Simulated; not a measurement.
Input

```yaml
crystal:
  lattice:
    - [3.5886574856, -2.1413150345, 0.0]
    - [3.5886574856, 2.1413150345, 0.0]
    - [0.0, 0.0, 9.6272130475]
  atoms:
    - { symbol: I, position: [0.825426504, 0.174573496, 0.1231842588] }
    - { symbol: I, position: [0.674573496, 0.325426504, 0.6231842588] }
    - { symbol: I, position: [0.174573496, 0.825426504, 0.8768157412] }
    - { symbol: I, position: [0.325426504, 0.674573496, 0.3768157412] }
hamiltonian:
  xc: lda
  pseudopotentials:
    kind: paw_fr
    paw:
      I: "pseudopotentials/I.paw"
basis:
  ecutwfc: 420
  fft_grid_basis: typed
kpoints:
  mp_grid: { grid: [6, 6, 3], shift: [0, 0, 0] }
magnetization:
  noncollinear: true
  spin_orbit: true
scf:
  occupations: { method: fermi_dirac, width: 0.05 }
```

and its output:

```
Warning: the record states the generating functional pbe (its physics header spells it `PBE`), which answers neither for hamiltonian.xc's functional nor for the lda family's — results may be inconsistent (PPs are generated against a specific XC)
Engine: dft, aarch64-unknown-linux-gnu
Pseudopotentials: kind: paw_fr
Pseudopotential: I, paw_fr, valence charge 17, recommended cutoff 420 eV (normal) 
Functional definition: SPW92
  exchange = slater_x
  correlation = pw_c
non-collinear run that drives no moment, with spin-orbit: no starting moment large enough to seed its density (crystal.atoms[].spin), no starting occupations that ask for one, no magnetisation constraint and no magnetic field, so the semilocal B_xc is pinned to zero
Crystal: 4 atoms, lattice volume = 147.960 Å³
Basis set: ecut = 420 eV, 2865 PW (Γ)
Bands: 82, of which v1, the nominal top of the filled ones, is band 68 counted from 1 (67 counted from 0)
Symmetry: 8 space group operations + 8 with time reversal
Magnetic group: BNS 64.470 (UNI 568), of the structure as read, at distance tolerance 5.3e-5 Å
k-points: 26 of 108
Projection manifold: j_resolved (fully-relativistic pseudo-atomic orbitals)
Non-local potential: I, projectors of the file, l = 0: 2, l = 1: 4, l = 2: 4, l = 3: 4
PAW form: soft (Blöchl's): semilocal exchange-correlation on the pseudo side does not see the compensation charge
PAW frozen core: I, regenerated for the run's functional, and the local potential with it (the file was generated under x = pbe(κ = 0.804, μ = 0.2195149727645171), c = pbe(β = 0.06672455060314922))
PAW one-centre angular grid: I, 590 points (default); XC on 64 Gauss nodes
Initial density: superposition of atomic densities (chi_scale 0.1, normalization cell)
Initial wavefunctions: pseudopotential atomic-orbital guess
Functional: x = slater, c = lda
SCF iter   1: F=—  HF=-29435.398351 eV  |F-HF|=—  |Δ(HF+E_count)|=         —  Δρ=1.89e-2  dr2=4.67e-1  dr2_m=0.00e0 (ungated)  ethr=3.10e-3  |M|=0.00e0 ∫|m|=0.00e0 μB  |m|>n=0.0e0 m-floor=0.0e0 τ_xc=0.0e0  β_m=0.30  ⟨swp⟩=10.3  Hψ=6260  notcnv=0  defer=44
spin=Noncollinear: Resta preconditioning applied to the charge; magnetization (m_x, m_y, m_z) channels mix plain (no charge-response kernel on spin).
SCF iter   2: F=—  HF=-29435.303721 eV  |F-HF|=—  |Δ(HF+E_count)|=   9.46e-2  Δρ=1.34e-2  dr2=2.39e-1  dr2_m=0.00e0 (ungated)  ethr=6.87e-4  |M|=0.00e0 ∫|m|=0.00e0 μB  |m|>n=0.0e0 m-floor=0.0e0 τ_xc=0.0e0  β_m=0.65  ⟨swp⟩=2.0  Hψ=1329  notcnv=0  defer=128
SCF iter   3: F=—  HF=-29435.205561 eV  |F-HF|=—  |Δ(HF+E_count)|=   9.82e-2  Δρ=9.21e-4  dr2=1.81e-3  dr2_m=0.00e0 (ungated)  ethr=3.51e-4  |M|=0.00e0 ∫|m|=0.00e0 μB  |m|>n=0.0e0 m-floor=0.0e0 τ_xc=0.0e0  β_m=0.67  ⟨swp⟩=3.0  Hψ=1571  notcnv=0  defer=142
SCF iter   4: F=—  HF=-29435.205433 eV  |F-HF|=—  |Δ(HF+E_count)|=   1.27e-4  Δρ=4.11e-4  dr2=3.38e-4  dr2_m=0.00e0 (ungated)  ethr=2.67e-6  |M|=0.00e0 ∫|m|=0.00e0 μB  |m|>n=0.0e0 m-floor=0.0e0 τ_xc=0.0e0  β_m=0.84  ⟨swp⟩=2.4  Hψ=1867  notcnv=0  defer=138
SCF iter   5: F=—  HF=-29435.205424 eV  |F-HF|=—  |Δ(HF+E_count)|=   9.21e-6  Δρ=8.67e-5  dr2=1.51e-5  dr2_m=0.00e0 (ungated)  ethr=4.97e-7  |M|=0.00e0 ∫|m|=0.00e0 μB  |m|>n=0.0e0 m-floor=0.0e0 τ_xc=0.0e0  β_m=0.87  ⟨swp⟩=2.2  Hψ=1361  notcnv=0  defer=138
SCF iter   6: F=—  HF=-29435.205356 eV  |F-HF|=—  |Δ(HF+E_count)|=   6.80e-5  Δρ=2.28e-5  dr2=1.07e-6  dr2_m=0.00e0 (ungated)  ethr=2.22e-8  |M|=0.00e0 ∫|m|=0.00e0 μB  |m|>n=0.0e0 m-floor=0.0e0 τ_xc=0.0e0  β_m=0.93  ⟨swp⟩=2.0  Hψ=1890  notcnv=0  defer=138
SCF iter   7: F=-29435.205356 eV  HF=-29435.205356 eV  |F-HF|=5.99e-8  |Δ(HF+E_count)|=   5.39e-8  Δρ=8.04e-6  dr2=7.47e-8  dr2_m=0.00e0 (ungated)  ethr=1.47e-10  |M|=0.00e0 ∫|m|=0.00e0 μB  |m|>n=0.0e0 m-floor=0.0e0 τ_xc=0.0e0  ⟨swp⟩=3.5  Hψ=2447  notcnv=0
SCF 1 converged in 7 iterations: F = -29435.205356 eV  dr2 = 7.47e-8
SCF converged after 7 iterations
Magnetization: |M| = 0.0000 μB,  M = (+0.0000, +0.0000, +0.0000) μB
Absolute magnetization: 0.0000 μB (∫|m|)
  site 0: m = (+0.0000, +0.0000, +0.0000) μB, |m| = 0.0000 μB  (R = 1.16 Å)
  site 1: m = (+0.0000, +0.0000, +0.0000) μB, |m| = 0.0000 μB  (R = 1.16 Å)
  site 2: m = (+0.0000, +0.0000, +0.0000) μB, |m| = 0.0000 μB  (R = 1.16 Å)
  site 3: m = (+0.0000, +0.0000, +0.0000) μB, |m| = 0.0000 μB  (R = 1.16 Å)
Free energy (F): -29435.205356 eV
Harris-Foulkes:  -29435.205356 eV  (|F-HF|=5.99e-8)
Internal energy: -29435.205177 eV  (E = F + TS)
E sigma→0 (E₀):  -29435.205266 eV
Entropy (-TS):   -0.000179 eV (-0.045 meV/atom)
Fermi energy:    6.934518 eV
--- Per-component energies (eV) ---
  E_band       = -1494.788302
  E_kinetic    = 761.653093
  E_local      = -7578.647507  (includes V_loc(G=0)·N_el)
  E_nonlocal   = -345.012301
  E_hartree    = 3925.781501
  E_xc         = -511.117213
  E_vxc        = -516.547530  (∫ρ·V_xc dr)
  E_paw        = -18645.936435  (= ΣΔE_a)
  E_vpaw       = -1667.804898  (= ΣTr[D̂ρ^β])
  E_aug_tail   = 0.000279  (compensation charges beyond the density's cutoff)
  E_ewald      = -7045.079800
  E_core_change = 3.153205  (= ΣΔE_core)
  E_smearing   = -0.000179  (= −TS)
  E_closure    = -0.000000  (closes the sum)
  Σ components = -29435.205356   (vs F -29435.205356, Δ=0.00e0)
```

A run of the calculation behind this (4 atoms in its input) took 19 s on 4 threads (processor not recorded). The program was a development build.
